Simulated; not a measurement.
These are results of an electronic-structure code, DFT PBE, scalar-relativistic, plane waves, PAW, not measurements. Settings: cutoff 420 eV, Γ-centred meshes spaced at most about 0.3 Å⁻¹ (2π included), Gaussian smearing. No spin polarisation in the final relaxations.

All energies are static (0 K, no zero-point motion).

Two relaxed structures of BeZn3Se4:

A.

Space group Pmm2 (No. 25). a = 3.945 Å, b = 7.905 Å, c = 5.609 Å, α = 90.00°, β = 90.00°, γ = 90.00°
```json
{"atom": "Be", "site": "1c", "symmetry": "mm2", "x": "0.5000", "y": "0.0000", "z": "0.5048"}
{"atom": "Zn", "site": "2g", "symmetry": "m..", "x": "0.0000", "y": "0.7624", "z": "0.0004"}
{"atom": "Zn", "site": "1d", "symmetry": "mm2", "x": "0.5000", "y": "0.5000", "z": "0.4983"}
{"atom": "Se", "site": "2h", "symmetry": "m..", "x": "0.5000", "y": "0.7667", "z": "0.7358"}
{"atom": "Se", "site": "1a", "symmetry": "mm2", "x": "0.0000", "y": "0.0000", "z": "0.2872"}
{"atom": "Se", "site": "1b", "symmetry": "mm2", "x": "0.0000", "y": "0.5000", "z": "0.2373"}
```

B.

Space group P-4m2 (No. 115). a = 3.941 Å, b = 3.941 Å, c = 11.283 Å, α = 90.00°, β = 90.00°, γ = 90.00°
| atom | site | symmetry | x | y | z |
| --- | --- | --- | --- | --- | --- |
| Be | 1d | -4m2 | 0.0000 | 0.0000 | 0.5000 |
| Zn | 1a | -4m2 | 0.0000 | 0.0000 | 0.0000 |
| Zn | 2f | 2mm. | 0.5000 | 0.5000 | 0.2619 |
| Se | 2g | 2mm. | 0.5000 | 0.0000 | 0.1310 |
| Se | 2g | 2mm. | 0.0000 | 0.5000 | 0.3939 |

Problem. Which form is favoured at zero pressure, and by what margin per atom?

Solution. A is lower, by 6 meV/atom. A has Be and Zn ordered on zinc blende sites, space group Pmm2 (No. 25), 21.9 Å³/atom and a gap of 1.65 eV on its mesh; B has Be and Zn ordered on zinc blende sites, space group P-4m2 (No. 115), 21.9 Å³/atom and a gap of 1.63 eV. In A, Be has 4 Se at 2.25–2.32 Å; around Zn on a site of symmetry m lie 4 Se at 2.46–2.47 Å; Se on a site of symmetry m has 1 Be at 2.25 Å and 3 Zn at 2.47–2.49 Å; 3 more sites not described. In B, Be has 4 Se at 2.31 Å; Zn on a site of symmetry -4m2 has 4 Se at 2.46 Å; Se on its first site has 4 Zn at 2.46 Å; 2 more sites not described. Both come from invented guesses.

Kohn–Sham gaps at this level usually fall short of measured ones. Cells relaxed within their symmetry can be saddle points.

Time and hardware: of two of the runs behind this (PBE cell relaxation; inputs of 8 atoms), the shorter took 3.4 min of wall time and the longer 5.9 min, on one thread of AMD EPYC 7R43 (Zen 3). Launch command: `dft run input.yaml --threads 1 --pin off --max-ram 2560MiB --backend cpu --events-out ev --progress --plain --runs-dir out`. The hosts were shared with other jobs. The program was a development build.
